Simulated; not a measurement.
**BaHCl: a short molecular-dynamics run**

What does BaHCl do over 30 steps of 0.25 fs at constant energy, with velocities drawn for 300 K? The cell is a slab of 6 atoms, taken as it stands, without a relaxation.

Program: an electronic-structure code. Level of theory: DFT PBE, plane waves, PAW, scalar-relativistic, no spin polarisation. These are calculated values, not measurements.

## 1. The starting structure

The cell holds 6 atoms (Ba2Cl2H2): a = 4.491 Å, b = 4.508 Å, c = 15.945 Å, α = 90.00°, β = 90.00°, γ = 89.05°.

As a file:

```
CELL_PARAMETERS angstrom
4.49078 0.00000 0.00000
0.07507 -4.50726 0.00000
0.00000 0.00000 15.94484
ATOMIC_POSITIONS crystal
Cl 0.21195 0.25585 0.35319
Cl 0.76911 0.77567 0.21198
Ba 0.25241 0.23735 0.14846
Ba 0.73802 0.74923 0.41448
H 0.24892 0.76079 0.04738
H 0.78216 0.25399 0.05470
```

## 2. Molecular dynamics

The input, input.yaml:

```yaml
crystal:
  lattice:
    - [4.490775, 0.0, 0.0]
    - [0.075073, -4.507256, 0.0]
    - [0.0, 0.0, 15.944837]
  atoms:
    - { symbol: Cl, position: [0.211953, 0.25585, 0.353186] }
    - { symbol: Cl, position: [0.769114, 0.775669, 0.211979] }
    - { symbol: Ba, position: [0.252412, 0.237349, 0.148464] }
    - { symbol: Ba, position: [0.738022, 0.749231, 0.414484] }
    - { symbol: H, position: [0.248922, 0.760785, 0.047379] }
    - { symbol: H, position: [0.782156, 0.253985, 0.0547] }
kpoints:
  mp_grid: { grid: [3, 3, 1] }
magnetization:
  spin_polarized: false
scf:
  occupations: { method: fermi_dirac, width: 0.1 }
hamiltonian:
  pseudopotentials: { kind: paw }
  xc: pbe
basis:
  ecutwfc: 420
md:
  timestep: 0.25
  n_steps: 30
  ensemble: nve
  temperature: 300.0
  initial_velocities: maxwell_boltzmann
  seed: 997265
```

Run with:

```bash
$ dft run input.yaml --threads 2 --pin off --max-ram 2560MiB --backend cpu --events-out ev --progress --plain --runs-dir out
```

Standard output, shortened:

```text
Warning: md: disabling space-group detection — thermal motion breaks the input geometry's symmetry, so no spatial operation reduces the k-mesh or symmetrises the density; time reversal is kept, so that k and −k are solved as one point where they differ and the mesh holds both, and exact [...]
Warning: RAYON_NUM_THREADS=2 ignored (pool sized by the plan → 2); use --threads N
[...]
Pseudopotentials: kind: paw
Pseudopotential: Cl, paw, valence charge 7, recommended cutoff 420 eV (normal), Cl.paw
Pseudopotential: Ba, paw, valence charge 10, recommended cutoff 420 eV (normal), Ba.paw
Pseudopotential: H, paw, valence charge 1, recommended cutoff 420 eV (normal), H.paw
Functional definition: PBE
[...]
Crystal: 6 atoms, lattice volume = 322.741 Å³
Basis set: ecut = 420 eV, 6349 PW (Γ), exchange–correlation on 64×64×216 points (8 copies of the dense FFT grid, shifted against one another)
Bands: 24, of which v1, the nominal top of the filled ones, is band 18 counted from 1 (17 counted from 0)
Symmetry: 1 space group operations
k-points: 5 of 9 (time reversal used)
[...]
SCF iter   1: F=—  HF=-14096.091015 eV  |F-HF|=—  |Δ(HF+E_count)|=         —  Δρ=1.48e-2  dr2=9.27e0  ethr=1.77e-3  ⟨swp⟩=12.8  Hψ=928  notcnv=0
[...]
md step     0: t =     0.00 fs  T =   300.0 K  F+E_penalty+E_count = -14095.00083317 eV  E_kin = 0.193890 eV  conserved = -14094.80694317 eV  (16 SCF iters)
[...]
md step     7: t =     1.75 fs  T =   324.7 K  F+E_penalty+E_count = -14095.01682065 eV  E_kin = 0.209878 eV  conserved = -14094.80694304 eV  (2 SCF iters)
[...]
md step    14: t =     3.50 fs  T =   362.6 K  F+E_penalty+E_count = -14095.04128173 eV  E_kin = 0.234338 eV  conserved = -14094.80694400 eV  (2 SCF iters)
[...]
md step    21: t =     5.25 fs  T =   412.2 K  F+E_penalty+E_count = -14095.07337266 eV  E_kin = 0.266427 eV  conserved = -14094.80694566 eV  (3 SCF iters)
[...]
md step    28: t =     7.00 fs  T =   471.5 K  F+E_penalty+E_count = -14095.11168688 eV  E_kin = 0.304739 eV  conserved = -14094.80694771 eV  (2 SCF iters)
md step    29: t =     7.25 fs  T =   480.6 K  F+E_penalty+E_count = -14095.11756908 eV  E_kin = 0.310621 eV  conserved = -14094.80694803 eV  (3 SCF iters)
[...]
md step    30: t =     7.50 fs  T =   489.8 K  F+E_penalty+E_count = -14095.12353709 eV  E_kin = 0.316589 eV  conserved = -14094.80694842 eV  (8 SCF iters)
SCF converged after 8 iterations
Free energy (F): -14095.123537 eV
[...]
E sigma→0 (E₀):  -14095.029526 eV
Entropy (-TS):   -0.188022 eV (-31.337 meV/atom)
Fermi energy:    0.802134 eV
[...]
--- Forces (eV/Å), atoms counted from 1 ---
  atom   1  Cl     0.15098740     0.01777960     0.84141881
  atom   2  Cl    -0.08266479     0.17020395     0.95911947
  atom   3  Ba     0.21100634    -0.25339939    -1.19621751
  atom   4  Ba    -0.05931167    -0.06308368    -1.20445190
  atom   5  H     -0.04001544     0.12720195     0.25204414
  atom   6  H     -0.17999793     0.00129854     0.34809942
[...]
--- MD trajectory: 30 steps, t = 0.0 → 7.5 fs ---
  final state: T = 489.8 K   F+E_penalty+E_count = -14095.12353709 eV   E_kin = 0.316589 eV
  conserved energy: peak-to-peak 5.553e-6 eV (9.255e-7 eV/atom) over 7.5 fs
```

It took 71 s on 2 threads of Arm Neoverse N1, shared host; peak memory 0.54 GiB.

## 3. What the atoms did

One step in 2; energies are changes from step 0; msd is the mean square displacement from the start, the centre of mass held:

```
time (fs)  T (K)  potential energy change (meV/atom)  total energy change (meV/atom)  msd H (Å²)  msd Cl (Å²)  msd Ba (Å²)
      0.0    300                                 0.0                            0.00       0.000        0.000        0.000
      0.5    306                                -0.6                            0.00       0.000        0.000        0.000
      1.0    312                                -1.3                            0.00       0.001        0.000        0.000
      1.5    320                                -2.2                            0.00       0.001        0.000        0.000
      2.0    329                                -3.2                            0.00       0.003        0.000        0.000
      2.5    339                                -4.2                            0.00       0.004        0.000        0.000
      3.0    350                                -5.4                            0.00       0.006        0.000        0.000
      3.5    363                                -6.7                            0.00       0.008        0.000        0.000
      4.0    376                                -8.1                            0.00       0.011        0.001        0.000
      4.5    390                                -9.7                            0.00       0.014        0.001        0.000
      5.0    404                               -11.3                            0.00       0.017        0.001        0.000
      5.5    420                               -12.9                            0.00       0.021        0.001        0.000
      6.0    437                               -14.7                            0.00       0.026        0.001        0.000
      6.5    454                               -16.6                            0.00       0.030        0.002        0.000
      7.0    472                               -18.5                            0.00       0.036        0.002        0.000
      7.5    490                               -20.5                            0.00       0.042        0.002        0.000
```

time (fs), T (K) and a bar:
```
      0.0        300 
      0.2        303 
      0.8        309 #
      1.0        312 ##
      1.2        316 ###
      1.8        325 ####
      2.0        329 #####
      2.2        334 #####
      2.5        339 ######
      3.0        350 ########
      3.2        356 #########
      3.5        363 ##########
      4.0        376 ############
      4.2        383 #############
      4.5        390 ##############
      5.0        404 #################
      5.2        412 ##################
      5.5        420 ###################
      5.8        428 ####################
      6.2        445 #######################
      6.5        454 ########################
      6.8        463 ##########################
      7.2        481 #############################
      7.5        490 ##############################
```

## 4. Positions and forces

Extended XYZ, with forces in eV/Å:

```xyz
6
Lattice="4.491 0.000 0.000 0.075 -4.507 0.000 0.000 0.000 15.945" Properties=species:S:1:pos:R:3:forces:R:3 pbc="T T T" time_fs=1.0 T=312 dE=-0.0081
Cl    0.975   -1.154    5.633    0.199    0.015    0.806
Cl    3.507   -3.494    3.384   -0.163    0.208    0.930
Ba    1.152   -1.070    2.367    0.200   -0.239   -1.369
Ba    3.370   -3.377    6.608   -0.080   -0.065   -1.125
H     1.185   -3.429    0.778   -0.035    0.071    0.413
H     3.546   -1.148    0.850   -0.121    0.010    0.346
6
Lattice="4.491 0.000 0.000 0.075 -4.507 0.000 0.000 0.000 15.945" Properties=species:S:1:pos:R:3:forces:R:3 pbc="T T T" time_fs=2.0 T=329 dE=-0.0190
Cl    0.979   -1.154    5.634    0.192    0.015    0.807
Cl    3.501   -3.493    3.388   -0.151    0.201    0.926
Ba    1.152   -1.070    2.366    0.203   -0.241   -1.355
Ba    3.370   -3.377    6.608   -0.077   -0.065   -1.129
H     1.195   -3.429    0.804   -0.038    0.079    0.397
H     3.560   -1.150    0.832   -0.129    0.011    0.354
6
Lattice="4.491 0.000 0.000 0.075 -4.507 0.000 0.000 0.000 15.945" Properties=species:S:1:pos:R:3:forces:R:3 pbc="T T T" time_fs=2.8 T=345 dE=-0.0290
Cl    0.983   -1.154    5.635    0.187    0.016    0.809
Cl    3.497   -3.491    3.391   -0.142    0.196    0.925
Ba    1.153   -1.070    2.365    0.204   -0.243   -1.342
Ba    3.369   -3.377    6.607   -0.075   -0.064   -1.134
H     1.203   -3.428    0.826   -0.039    0.085    0.383
H     3.570   -1.152    0.820   -0.135    0.011    0.358
6
Lattice="4.491 0.000 0.000 0.075 -4.507 0.000 0.000 0.000 15.945" Properties=species:S:1:pos:R:3:forces:R:3 pbc="T T T" time_fs=3.8 T=369 dE=-0.0446
Cl    0.987   -1.155    5.637    0.179    0.016    0.814
Cl    3.492   -3.490    3.395   -0.130    0.190    0.927
Ba    1.154   -1.071    2.364    0.206   -0.246   -1.319
Ba    3.369   -3.377    6.606   -0.072   -0.064   -1.144
H     1.212   -3.426    0.859   -0.040    0.094    0.361
H     3.581   -1.155    0.807   -0.144    0.010    0.361
6
Lattice="4.491 0.000 0.000 0.075 -4.507 0.000 0.000 0.000 15.945" Properties=species:S:1:pos:R:3:forces:R:3 pbc="T T T" time_fs=4.8 T=397 dE=-0.0627
Cl    0.991   -1.155    5.639    0.172    0.017    0.819
Cl    3.486   -3.488    3.400   -0.117    0.184    0.932
Ba    1.154   -1.071    2.363    0.208   -0.249   -1.292
Ba    3.368   -3.377    6.605   -0.069   -0.064   -1.156
H     1.221   -3.423    0.895   -0.041    0.104    0.336
H     3.591   -1.157    0.798   -0.153    0.008    0.361
6
Lattice="4.491 0.000 0.000 0.075 -4.507 0.000 0.000 0.000 15.945" Properties=species:S:1:pos:R:3:forces:R:3 pbc="T T T" time_fs=5.5 T=420 dE=-0.0777
Cl    0.995   -1.156    5.640    0.166    0.017    0.825
Cl    3.482   -3.486    3.404   -0.108    0.180    0.937
Ba    1.155   -1.071    2.362    0.209   -0.251   -1.269
Ba    3.368   -3.378    6.605   -0.066   -0.064   -1.168
H     1.227   -3.421    0.925   -0.041    0.111    0.315
H     3.598   -1.159    0.793   -0.160    0.007    0.359
6
Lattice="4.491 0.000 0.000 0.075 -4.507 0.000 0.000 0.000 15.945" Properties=species:S:1:pos:R:3:forces:R:3 pbc="T T T" time_fs=6.5 T=454 dE=-0.0994
Cl    0.999   -1.156    5.643    0.159    0.017    0.833
Cl    3.476   -3.484    3.409   -0.095    0.175    0.947
Ba    1.155   -1.071    2.361    0.210   -0.253   -1.235
Ba    3.368   -3.378    6.604   -0.063   -0.063   -1.185
H     1.236   -3.416    0.967   -0.041    0.120    0.285
H     3.605   -1.161    0.790   -0.170    0.004    0.355
6
Lattice="4.491 0.000 0.000 0.075 -4.507 0.000 0.000 0.000 15.945" Properties=species:S:1:pos:R:3:forces:R:3 pbc="T T T" time_fs=7.5 T=490 dE=-0.1227
Cl    1.003   -1.156    5.645    0.151    0.018    0.841
Cl    3.471   -3.483    3.414   -0.083    0.170    0.959
Ba    1.156   -1.072    2.360    0.211   -0.253   -1.196
Ba    3.367   -3.378    6.603   -0.059   -0.063   -1.204
H     1.243   -3.410    1.011   -0.040    0.127    0.252
H     3.611   -1.164    0.790   -0.180    0.001    0.348
```

## 5. What came out

| quantity | value |
| --- | --- |
| length | 30 steps of 0.25 fs |
| temperature, first and last step | 300 and 490 K |
| temperature, second half | mean 426 K, from 369 to 490 K |
| potential energy, second half | -14 meV/atom from the start |
| largest change of the total energy | 0.00 meV/atom |
| mean square displacement, second half | H 0.024, Cl 0.001, Ba 0.000 Å² |

**Reading.** The temperature starts at 300 K and averages 426 K in the second half, where it still rises, from 369 to 490 K; the start was no minimum (force components up to 1.4 eV/Å), and the potential energy that it sheds (14 meV/atom) turns into motion. The total energy strays from its start by at most 0.00 meV/atom, under 0.1 % of the mean kinetic energy, so a step of 0.25 fs is short enough over this time. The farthest move is 0.27 Å, against a mean nearest distance of 2.9 Å at the start: no atom has changed site so far. 8 fs on 6 atoms is far too short and small for converged averages. The nuclei move classically, without zero-point motion, which matters most for hydrogen.
